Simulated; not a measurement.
## Photoemission of C(111) with Cl on 25 % of the top atoms and H on the rest

Aim: core-level components, unfolded bands and work function of C(111) with Cl on 25 % of the top atoms and H on the rest.

Method: DFT, PBE, plane-wave PAW, default files, scalar-relativistic.

**1. Starting point**

The cell holds 32 atoms: 1 Cl, 7 H and 24 C. Its edges and angles: a = 5.044 Å, b = 5.044 Å, c = 21.474 Å, α = 90.0°, β = 90.0°, γ = 60.0°. It derives from C. How the cell was made: terminated face; group: Cl; share of top atoms: 0.25; rest: H; oxygen in back bonds: 0; lower face: H. Regions: ad, 4 atoms (1 Cl and 3 H); L1, 4 atoms (4 C); L2, 4 atoms (4 C); L3, 4 atoms (4 C); mid, 4 atoms (4 C); rest, 12 atoms (8 C and 4 H). Vacuum lies along c.

**2. Relaxing the atoms**

Levels and vacuum steps follow bond lengths, so the atoms are relaxed first. 12 atoms are held to stand for the bulk. A dipole correction cancels the field between unlike faces.

Input file input.yaml:

```yaml
crystal:
  lattice:
    - [5.044499777, 0.0, 0.0]
    - [2.5222498885, 4.3686649563, 0.0]
    - [0.0, 0.0, 21.4736689229]
  atoms:
    - { symbol: Cl, position: [0.0, 0.0, 0.674019376] }
    - { symbol: H, position: [0.5, 0.0, 0.640955627] }
    - { symbol: H, position: [0.0, 0.5, 0.640955627] }
    - { symbol: H, position: [0.5, 0.5, 0.640955627] }
    - { symbol: C, position: [0.0, 0.0, 0.593455593] }
    - { symbol: C, position: [0.5, 0.0, 0.593455593] }
    - { symbol: C, position: [0.0, 0.5, 0.593455593] }
    - { symbol: C, position: [0.5, 0.5, 0.593455593] }
    - { symbol: C, position: [0.833333333, 0.333333333, 0.56947962] }
    - { symbol: C, position: [0.333333333, 0.333333333, 0.56947962] }
    - { symbol: C, position: [0.833333333, 0.833333333, 0.56947962] }
    - { symbol: C, position: [0.333333333, 0.833333333, 0.56947962] }
    - { symbol: C, position: [0.833333333, 0.333333333, 0.497551702] }
    - { symbol: C, position: [0.333333333, 0.333333333, 0.497551702] }
    - { symbol: C, position: [0.833333333, 0.833333333, 0.497551702] }
    - { symbol: C, position: [0.333333333, 0.833333333, 0.497551702] }
    - { symbol: C, position: [0.166666667, 0.166666667, 0.473575729] }
    - { symbol: C, position: [0.666666667, 0.166666667, 0.473575729] }
    - { symbol: C, position: [0.166666667, 0.666666667, 0.473575729] }
    - { symbol: C, position: [0.666666667, 0.666666667, 0.473575729] }
    - { symbol: C, position: [0.166666667, 0.166666667, 0.40164781] }
    - { symbol: C, position: [0.666666667, 0.166666667, 0.40164781] }
    - { symbol: C, position: [0.166666667, 0.666666667, 0.40164781] }
    - { symbol: C, position: [0.666666667, 0.666666667, 0.40164781] }
    - { symbol: C, position: [0.0, 0.0, 0.377671838] }
    - { symbol: C, position: [0.5, 0.0, 0.377671838] }
    - { symbol: C, position: [0.0, 0.5, 0.377671838] }
    - { symbol: C, position: [0.5, 0.5, 0.377671838] }
    - { symbol: H, position: [0.0, 0.0, 0.325980624] }
    - { symbol: H, position: [0.5, 0.0, 0.325980624] }
    - { symbol: H, position: [0.0, 0.5, 0.325980624] }
    - { symbol: H, position: [0.5, 0.5, 0.325980624] }
kpoints:
  mp_grid: { grid: [6, 6, 1] }
scf:
  occupations: { method: fermi_dirac, width: 0.02 }
  n_extra_bands: 23
hamiltonian:
  xc: pbe
  pseudopotentials: { kind: paw }
output:
  forces: true
  write_potential: true
  volumetric_format: []
efield:
  axis: 3
  dipole_correction: true
relax:
  f_tol: 0.03
  max_steps: 70
  constraints: [{ sites: [20, 21, 22, 23, 24, 25, 26, 27, 28, 29, 30, 31] }]
```

Run with:

```sh
$ dft run input.yaml --threads 4 --pin off --max-ram 11264MiB --backend cpu --events-out ev --progress --plain --runs-dir out
```

Numbers of over 12 decimals in the logs are rounded to 6 here.

Output:

```text
scf.n_extra_bands = 23 over 55 filled bands (N_el = 110.0): the run solves 78 bands
Engine: dft, aarch64-unknown-linux-gnu
Pseudopotentials: kind: paw
Pseudopotential: Cl, paw, valence charge 7, recommended cutoff 420 eV (normal), Cl.paw
Pseudopotential: H, paw, valence charge 1, recommended cutoff 420 eV (normal), H.paw
Pseudopotential: C, paw, valence charge 4, recommended cutoff 420 eV (normal), C.paw
Functional definition: PBE
  parameter kappa = 0.804
  parameter beta = 0.066725
  exchange = pbe_x(kappa = kappa, mu = beta*pi^2/3)
  correlation = pbe_c(beta = beta)
Crystal: 32 atoms, lattice volume = 473.231 Å³
Basis set: ecut = 420 eV, 9317 PW (Γ), exchange–correlation on 72×72×288 points (8 copies of the dense FFT grid, shifted against one another)
Bands: 78, of which v1, the nominal top of the filled ones, is band 55 counted from 1 (54 counted from 0)
Symmetry: 6 space group operations
Space group: P3m1 (ITA 156), of the structure as read, at distance tolerance 7.8e-5 Å
k-points: 7 of 36 (time reversal used)
Non-local potential: Cl, projectors of the file, l = 0: 2, l = 1: 2, l = 2: 2
Non-local potential: H, projectors of the file, l = 0: 2, l = 1: 1
Non-local potential: C, projectors of the file, l = 0: 2, l = 1: 2, l = 2: 1
PAW form: soft (Blöchl's): semilocal exchange-correlation on the pseudo side does not see the compensation charge
PAW one-centre angular grid: Cl, 110 points (default); XC on 64 Gauss nodes
PAW one-centre angular grid: H, 110 points (default); XC on 64 Gauss nodes
PAW one-centre angular grid: C, 110 points (default); XC on 64 Gauss nodes
Initial density: superposition of atomic densities (neutral atoms: chi_scale 0, normalization atom), corrected by the library's trained network
Initial wavefunctions: pseudopotential atomic-orbital guess
Functional: x = pbe(κ = 0.804, μ = 0.219515), c = pbe(β = 0.066725)
SCF iter   1: F=—  HF=-7212.112310 eV  |F-HF|=—  |Δ(HF+E_count)|=         —  Δρ=3.24e-3  dr2=1.81e-1  ethr=1.77e-3  p=-0.007 e·Å  D=-2.67e-3 V/Å  ΔV_dip=0.06 eV  dr2_dipole=4.97e-2  V_vac-E_F(+/−)=3.01/2.95 eV  ⟨swp⟩=15.7  Hψ=4503  notcnv=0  defer=69
efield: sawtooth ramp at fractional position 0.9500 (placed from the atoms, in the widest stretch of the axis that holds none; the zero of the levels goes with the place), width 0.1000; the density the first Hamiltonian is built on has a dipole p = -0.007 e·Å; the dipole correction subtracts the counter field D = -2.67e-3 V/Å, which shifts the + side's vacuum level by +0.06 eV against the − side's; the planar-averaged density in the ramp window peaks in size at 1.3e-4 e/Å³
preconditioner: auto → Resta (q_TF=auto, 2.139 Å⁻¹)  ε∞=2.4  [insulator: Δε(μ)=3.390 eV  Ē_g=15.167 eV  σ=0.020 eV  W_gap=1.00  n_scr=80 (ndim 8)  ℏωp=17.9 eV  f_vac=0.561  D(μ)=0.00/eV (n_scr^D=0)  ε∞_Penn≈2.4  vacuum switching on, ρ_ref=1.7e-2 e/Å³]
SCF iter   2: F=—  HF=-7212.076192 eV  |F-HF|=—  |Δ(HF+E_count)|=   3.61e-2  Δρ=2.27e-3  dr2=1.95e-2  ethr=1.64e-4  p=-0.123 e·Å  D=-4.69e-2 V/Å  ΔV_dip=1.01 eV  dr2_dipole=6.70e-4  V_vac-E_F(+/−)=3.45/2.45 eV  ⟨swp⟩=4.0  Hψ=942  notcnv=0  defer=116
SCF iter   3: F=—  HF=-7212.076876 eV  |F-HF|=—  |Δ(HF+E_count)|=   6.85e-4  Δρ=1.10e-3  dr2=4.15e-3  ethr=1.78e-5  p=-0.113 e·Å  D=-4.34e-2 V/Å  ΔV_dip=0.93 eV  dr2_dipole=2.70e-4  V_vac-E_F(+/−)=3.31/2.38 eV  ⟨swp⟩=3.4  Hψ=816  notcnv=0  defer=116
SCF iter   4: F=—  HF=-7212.078144 eV  |F-HF|=—  |Δ(HF+E_count)|=   1.27e-3  Δρ=1.67e-4  dr2=2.32e-4  ethr=3.77e-6  p=-0.132 e·Å  D=-5.04e-2 V/Å  ΔV_dip=1.08 eV  dr2_dipole=1.46e-5  V_vac-E_F(+/−)=3.32/2.23 eV  ⟨swp⟩=4.6  Hψ=907  notcnv=0  defer=116
iter 5 did not close the SCF: its close was put off for the readings that it lacked (scf_convergence_deferred on its scf_iter line)
SCF iter   5: F=-7212.078150 eV  HF=-7212.078142 eV  |F-HF|=8.24e-6  |Δ(HF+E_count)|=   2.81e-6  Δρ=6.59e-5  dr2=2.25e-5  ethr=2.11e-7  p=-0.131 e·Å  D=-5.00e-2 V/Å  ΔV_dip=1.07 eV  dr2_dipole=1.53e-6  V_vac-E_F(+/−)=3.30/2.22 eV  ⟨swp⟩=3.1  Hψ=923  notcnv=0  defer=116
SCF iter   6: F=-7212.078159 eV  HF=-7212.078158 eV  |F-HF|=1.41e-6  |Δ(HF+E_count)|=   1.64e-5  Δρ=2.35e-5  dr2=2.15e-6  ethr=2.04e-8  p=-0.131 e·Å  D=-5.03e-2 V/Å  ΔV_dip=1.08 eV  dr2_dipole=4.54e-8  V_vac-E_F(+/−)=3.30/2.22 eV  ⟨swp⟩=10.7  Hψ=5096  notcnv=0
SCF 1 converged in 6 iterations: F = -7212.078159 eV  dr2 = 2.15e-6
  greatest PAW one-centre occupation: 0.909 electrons in one spin orbital (limit 2), on the Cl atom at site 0 (counted from 0), in its partial waves of l = 0
relax step   1: F+E_penalty+E_count = -7212.07815941 eV  Δ(F+E_penalty+E_count) = +0.000e0 eV  max|allowed force component| = 3.732e0 eV/Å  Δτ_max = 0.0000 Å  (6 SCF iters, dr2 threshold 2.25e-5 eV, accepted)
Initial density: handed on by an earlier stage of this run
Initial wavefunctions: those handed on with the density
iter 1 solved again at ethr=6.81e-5 eV; its pass at ethr=3.10e-3 eV (dr2=7.49e-2 eV) is discarded
SCF iter   1: F=—  HF=-7212.494220 eV  |F-HF|=—  |Δ(HF+E_count)|=         —  Δρ=4.69e-3  dr2=6.74e-2  ethr=6.81e-5  p=-0.131 e·Å  D=-5.03e-2 V/Å  ΔV_dip=1.08 eV  dr2_dipole=4.40e-4  V_vac-E_F(+/−)=3.31/2.23 eV  ⟨swp⟩=2.3  Hψ=1836  notcnv=0  defer=129
efield: sawtooth ramp at fractional position 0.9500 (handed on by an earlier solve), width 0.1000; the density the first Hamiltonian is built on has a dipole p = -0.131 e·Å; the dipole correction subtracts the counter field D = -5.03e-2 V/Å, which shifts the + side's vacuum level by +1.08 eV against the − side's; the planar-averaged density in the ramp window peaks in size at 1.8e-6 e/Å³
preconditioner: auto → Resta (q_TF=auto, 2.139 Å⁻¹)  ε∞=2.4  [insulator: Δε(μ)=2.863 eV  Ē_g=15.007 eV  σ=0.020 eV  W_gap=1.00  n_scr=80 (ndim 8)  ℏωp=17.9 eV  f_vac=0.563  D(μ)=0.00/eV (n_scr^D=0)  ε∞_Penn≈2.4  vacuum switching on, ρ_ref=1.6e-2 e/Å³]
SCF iter   2: F=—  HF=-7212.477096 eV  |F-HF|=—  |Δ(HF+E_count)|=   1.71e-2  Δρ=1.95e-3  dr2=7.75e-3  ethr=6.13e-5  p=-0.144 e·Å  D=-5.50e-2 V/Å  ΔV_dip=1.18 eV  dr2_dipole=3.27e-5  V_vac-E_F(+/−)=3.42/2.24 eV  ⟨swp⟩=3.0  Hψ=730  notcnv=0  defer=129
SCF iter   3: F=—  HF=-7212.475440 eV  |F-HF|=—  |Δ(HF+E_count)|=   1.66e-3  Δρ=5.44e-4  dr2=6.51e-4  ethr=7.05e-6  p=-0.147 e·Å  D=-5.61e-2 V/Å  ΔV_dip=1.21 eV  dr2_dipole=1.48e-6  V_vac-E_F(+/−)=3.44/2.23 eV  ⟨swp⟩=2.0  Hψ=819  notcnv=0  defer=129
[...]
preconditioner: auto → Resta (q_TF=auto, 2.139 Å⁻¹)  ε∞=2.4  [insulator: Δε(μ)=2.868 eV  Ē_g=15.027 eV  σ=0.020 eV  W_gap=1.00  n_scr=80 (ndim 8)  ℏωp=17.9 eV  f_vac=0.560  D(μ)=0.00/eV (n_scr^D=0)  ε∞_Penn≈2.4  vacuum switching on, ρ_ref=1.6e-2 e/Å³]
SCF iter   2: F=—  HF=-7212.577707 eV  |F-HF|=—  |Δ(HF+E_count)|=   9.90e-5  Δρ=4.29e-5  dr2=3.44e-6  ethr=2.29e-8  p=-0.186 e·Å  D=-7.13e-2 V/Å  ΔV_dip=1.53 eV  dr2_dipole=1.31e-7  V_vac-E_F(+/−)=3.79/2.26 eV  ⟨swp⟩=2.1  Hψ=995  notcnv=0  defer=125
SCF iter   3: F=—  HF=-7212.577707 eV  |F-HF|=—  |Δ(HF+E_count)|=   6.48e-9  Δρ=1.79e-5  dr2=6.00e-7  ethr=3.12e-9  p=-0.187 e·Å  D=-7.13e-2 V/Å  ΔV_dip=1.53 eV  dr2_dipole=3.04e-8  V_vac-E_F(+/−)=3.79/2.26 eV  ⟨swp⟩=2.0  Hψ=700  notcnv=0  defer=125
SCF iter   4: F=-7212.577707 eV  HF=-7212.577707 eV  |F-HF|=3.44e-8  |Δ(HF+E_count)|=   9.10e-8  Δρ=2.79e-6  dr2=4.42e-8  ethr=9.09e-11  p=-0.186 e·Å  D=-7.13e-2 V/Å  ΔV_dip=1.53 eV  dr2_dipole=1.31e-8  V_vac-E_F(+/−)=3.79/2.26 eV  ⟨swp⟩=9.1  Hψ=4242  notcnv=0
SCF 7 converged in 4 iterations: F = -7212.577707 eV  dr2 = 4.42e-8
relax step   7: F+E_penalty+E_count = -7212.57770723 eV  Δ(F+E_penalty+E_count) = -1.295e-4 eV  max|allowed force component| = 9.272e-4 eV/Å  Δτ_max = 0.0011 Å  (4 SCF iters, accepted)
NSCF: frozen V_eff on 7 k-points
the band table was solved once a step of the walk had ended and its energy, with any forces and stress, was formed, with the checks that follow a solve (4436 applications of the Hamiltonian). They found nothing against the state; the energy, forces and stress were not computed again (output.eigenvalues in the input reference)
WARN: The output density's exchange-correlation potential varies sharply where the density is thin. Do not read a vacuum level from v_tot or v_xc, or from such a field of the output density. On a cell that repeats whose density bears no net charge and no dipole along the vacuum's axis use v_es (v_loc + v_h of the components); under efield.dipole_correction with no amplitude use v_es + v_field, which holds any externa [...]
SCF converged after 4 iterations
Free energy (F): -7212.577707 eV
Harris-Foulkes:  -7212.577707 eV  (|F-HF|=3.44e-8)
Internal energy: -7212.577707 eV  (E = F + TS)
E sigma→0 (E₀):  -7212.577707 eV
Fermi energy:    2.629025 eV
Dipole field:    D = -0.071402 V/Å  (p = -0.186734 e·Å, saw-weighted, corrected)
Work function:   Φ+ = 3.7876 eV   Φ− = 2.2544 eV
Levels:          The Fermi level and band energies are counted from a zero that moves with the ramp; work functions are not
--- Per-component energies (eV) ---
  E_band       = -770.899533
  E_kinetic    = 2466.360254
  E_local      = -79763.816666  (includes V_loc(G=0)·N_el)
  E_nonlocal   = 681.149983
  E_hartree    = 38829.641499
  E_xc         = -1337.329713
  E_vxc        = -1651.760576  (∫ρ·V_xc dr)
  E_paw        = -3044.460739  (= ΣΔE_a)
  E_vpaw       = -161.527432  (= ΣTr[D̂ρ^β])
  E_aug_tail   = -0.009156  (compensation charges beyond the density's cutoff)
  E_efield     = 0.006667  (sawtooth field / dipole correction)
  E_vefield    = -0.591923  (∫n·V_field dr)
  E_ewald      = 34955.880164
  E_smearing   = -0.000000  (= −TS)
  E_closure    = 0.000000  (closes the sum)
  Σ components = -7212.577707   (vs F -7212.577707, Δ=0.00e0)
--- Forces (eV/Å), atoms counted from 1 ---
  atom   1  Cl     0.00000000    -0.00000000     0.00017530
  atom   2  H     -0.00000000    -0.00067107     0.00006482
  atom   3  H     -0.00058116     0.00033554     0.00006482
  atom   4  H      0.00058116     0.00033554     0.00006482
  atom   5  C     -0.00000000     0.00000000    -0.00067541
  atom   6  C     -0.00000000     0.00052315    -0.00040275
  atom   7  C      0.00045306    -0.00026158    -0.00040275
  atom   8  C     -0.00045306    -0.00026158    -0.00040275
  atom   9  C      0.00000000    -0.00016392     0.00045481
  atom  10  C     -0.00000000    -0.00000000     0.00039583
  atom  11  C      0.00014195     0.00008196     0.00045481
  atom  12  C     -0.00014195     0.00008196     0.00045481
  atom  13  C      0.00000000     0.00004526    -0.00042793
  atom  14  C     -0.00000000     0.00000000    -0.00092722
  atom  15  C     -0.00003920    -0.00002263    -0.00042793
  atom  16  C      0.00003920    -0.00002263    -0.00042793
  atom  17  C      0.00005648     0.00003261     0.00025868
  atom  18  C     -0.00005648     0.00003261     0.00025868
  atom  19  C      0.00000000    -0.00006522     0.00025868
  atom  20  C     -0.00000000    -0.00000000     0.00026876
  atom  21  C     -0.01545805    -0.00892471    -0.92102310
  atom  22  C      0.01545805    -0.00892471    -0.92102310
  atom  23  C     -0.00000000     0.01784942    -0.92102310
  atom  24  C     -0.00000000     0.00000000    -0.80761100
  atom  25  C      0.00000000    -0.00000000     0.75495954
  atom  26  C      0.00000000     0.00531285     0.78818667
  atom  27  C      0.00460106    -0.00265643     0.78818667
  atom  28  C     -0.00460106    -0.00265643     0.78818667
  atom  29  H      0.00000000     0.00000000     0.11111882
  atom  30  H      0.00000000    -0.00397024     0.11376133
  atom  31  H     -0.00343833     0.00198512     0.11376133
  atom  32  H      0.00343833     0.00198512     0.11376133
  max |Σ_I F_I| component: 3.22e-4 eV/Å
--- Band table (eV; the first three rows and the last of 7) ---
  k-point 0: bands = [... 51 lower, 0.1461, 0.1461, 1.1883, 1.1883, 4.0559, 4.7162, 5.5895, 6.1116, ... 19 higher]
  k-point 1: bands = [... 51 lower, -0.2417, -0.1609, 0.4771, 0.9297, 4.2273, 4.7962, 5.7968, 6.1904, ... 19 higher]
  k-point 2: bands = [... 51 lower, -1.0103, -0.8703, -0.2490, 0.2779, 4.7180, 4.8934, 6.2876, 6.4038, ... 19 higher]
  k-point 6: bands = [... 51 lower, -1.2460, -0.7393, -0.5059, -0.2964, 5.0056, 6.0249, 6.0256, 6.0282, ... 19 higher]
--- Relaxed structure (7 steps of the walk, 6 accepted, 0 SCFs on fresh bases) ---
  F+E_penalty+E_count = -7212.57770723 eV   max|allowed force component| = 9.272e-4 eV/Å
  atoms:
    - { symbol: Cl, position: [3.470479467487938e-18, 0, 0.679527] }
    - { symbol: H, position: [0.499945, 0.00011044, 0.643875] }
    - { symbol: H, position: [0.00011044, 0.499945, 0.643875] }
    - { symbol: H, position: [0.499945, 0.499945, 0.643875] }
    - { symbol: C, position: [-4.96306749088477e-19, 0, 0.592668] }
    - { symbol: C, position: [0.499716, 0.000567583, 0.592671] }
    - { symbol: C, position: [0.000567583, 0.499716, 0.592671] }
    - { symbol: C, position: [0.499716, 0.499716, 0.592671] }
    - { symbol: C, position: [0.832869, 0.334262, 0.570208] }
    - { symbol: C, position: [0.333333, 0.333333, 0.569584] }
    - { symbol: C, position: [0.832869, 0.832869, 0.570208] }
    - { symbol: C, position: [0.334262, 0.832869, 0.570208] }
    - { symbol: C, position: [0.833894, 0.332213, 0.497623] }
    - { symbol: C, position: [0.333333, 0.333333, 0.497536] }
    - { symbol: C, position: [0.833894, 0.833894, 0.497623] }
    - { symbol: C, position: [0.332213, 0.833894, 0.497623] }
    - { symbol: C, position: [0.166688, 0.166688, 0.473583] }
    - { symbol: C, position: [0.666625, 0.166688, 0.473583] }
    - { symbol: C, position: [0.166688, 0.666625, 0.473583] }
    - { symbol: C, position: [0.666667, 0.666667, 0.473933] }
    - { symbol: C, position: [0.166667, 0.166667, 0.40164781] }
    - { symbol: C, position: [0.666667, 0.166667, 0.40164781] }
    - { symbol: C, position: [0.166667, 0.666667, 0.40164781] }
    - { symbol: C, position: [0.666667, 0.666667, 0.40164781] }
    - { symbol: C, position: [0.0, 0.0, 0.377671838] }
    - { symbol: C, position: [0.5, 0.0, 0.377671838] }
    - { symbol: C, position: [0.0, 0.5, 0.377671838] }
    - { symbol: C, position: [0.500000, 0.5, 0.377671838] }
    - { symbol: H, position: [0.0, 0.0, 0.325980624] }
    - { symbol: H, position: [0.5, 0.0, 0.325980624] }
    - { symbol: H, position: [0.0, 0.5, 0.325980624] }
    - { symbol: H, position: [0.500000, 0.5, 0.325980624] }
```

Wall time 39 s (4 threads of Arm Neoverse V1, shared host); peak memory 1.1 GiB; 2.5 min of CPU time.

Step by step:

| step | energy less that of the first step (eV) | largest force component (eV/Å) |
| --- | --- | --- |
| 1 | 0.0000 | 3.7320 |
| 2 | -0.3972 | 1.4843 |
| 3 | -0.4872 | 0.6679 |
| 4 | -0.3888 | 1.4026 |
| 5 | -0.4991 | 0.1019 |
| 6 | -0.4994 | 0.0423 |
| 7 | -0.4995 | 0.0009 |

Relaxation step 4 was tried and not accepted.

Forces are held to the 6 operations that the run works with; a distortion that breaks them can't arise in this run.

The atoms that moved most (Å):

```
atom      dx      dy      dz  length
 Cl1   0.000   0.000   0.118   0.118
  H2   0.000   0.000   0.063   0.063
  H3   0.000   0.000   0.063   0.063
  H4   0.000   0.000   0.063   0.063
  C6   0.000   0.002  -0.017   0.017
  C7   0.002  -0.001  -0.017   0.017
  C8  -0.002  -0.001  -0.017   0.017
  C5   0.000   0.000  -0.017   0.017
```

This step gave:

* free energy: -7212.5777 eV
* Fermi energy: 2.629 eV
* symmetry operations: 6
* gap on the k-mesh: 2.868 eV
* ionisation potential, upper face: 5.227 eV
* upper vacuum level less the lowest empty level (Kohn–Sham affinity): 2.360 eV
* ionisation potential, lower face: 3.696 eV

The relaxation ends 16 meV an atom lower, with a largest force component of 9.3e-4 eV/Å on the free atoms.

(Continued in part 2 of 4.)

[Logs are printed without paths, hosts, clocks, repeated set-up lines and the standing remarks that a program may print on its own settings, such as how far it seeks lower states.]

[Hosts, paths, dates, database ids (printed as entryN), source tags and the programs' standing remarks are cut or masked in the printed files.]

[Maps of the electrostatic potential energy from the program leave out the sawtooth potential of an applied field or a dipole correction, so their vacuum need not be flat; work functions include it.]
